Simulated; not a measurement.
# SrCaGa, a known structure type with other elements, at an estimated volume

```xyz
12
Lattice="8.3448 0.0057 0.0052 0.0034 5.0813 0.0042 0.0059 0.0079 9.4197" Properties=species:S:1:pos:R:3 pbc="T T T"
Ga    2.2585    1.2484    3.9463
Ga    1.7963    3.7567    8.5633
Ga    6.2758    1.4363    1.1139
Ga    6.2132    4.0630    5.6827
Sr    0.2058    1.1888    6.5143
Sr    3.9209    3.9823    1.6686
Sr    4.2130    1.3374    7.7138
Sr    8.0582    3.8250    3.2196
Ca    1.2982    1.2431    0.8182
Ca    3.1396    4.0448    5.4398
Ca    5.6870    1.1663    4.2625
Ca    7.3100    3.7317    8.5625
```

Method: r2SCAN, no spin polarisation; PAW, plane waves to 500 eV, 2×4×2 (shifted by 0.5, 0.5, 0 steps) mesh, fermi-dirac occupations (width 0.1 eV), atoms fixed.

What does the stress say?

The pressure is 0.8 GPa (compression positive), so with the atoms held at these fractions the cell would first expand; the forces are large, so a full relaxation may end otherwise. The principal stresses -0.1, 0.4, 2.1 GPa differ, so its shape would change too.

Describe some of the short contacts.

Ga–Ca at 2.66 Å: least valence density 0.23 e/Å³ and ELF 0.15 there. Ga–Sr at 3.09 Å: least valence density 0.15 e/Å³ and ELF 0.15 there. Sr–Ca at 3.46 Å: least valence density 0.05 e/Å³ and ELF 0.04 there. These are pseudo-fields; inside the PAW spheres they differ from the all-electron ones.

What happens at the Fermi level?

It is a metal, with about 16 states/eV a cell as the mean within 0.25 eV of the Fermi level, mostly Ga p (78 %).

Which atom feels the largest force, and which way?

The largest is on Ca11: 2.07 eV/Å, components (-0.79, 1.66, -0.95). It makes 168° with the line to a nearest neighbour, Ga4 at 2.66 Å, pointing away from it.

Is it stable against the elements?

-0.25 eV an atom against the elements' usual phases (free molecules for gases, crystals otherwise, with no correction for O₂ or N₂), so it is bound against them; other compounds may still compete. Relaxing would lower it.

Origin: a known structure type with other elements, at an estimated volume, so it need not be a known compound. Caveats: many states at the Fermi level without spin polarisation, so a magnetic state may lie lower; the k mesh is coarse if the cell is a metal; atoms or cell far from equilibrium.

The run behind this (12 atoms in its input) needed 98 s of wall time on one thread (processor not recorded). The program was a development build.
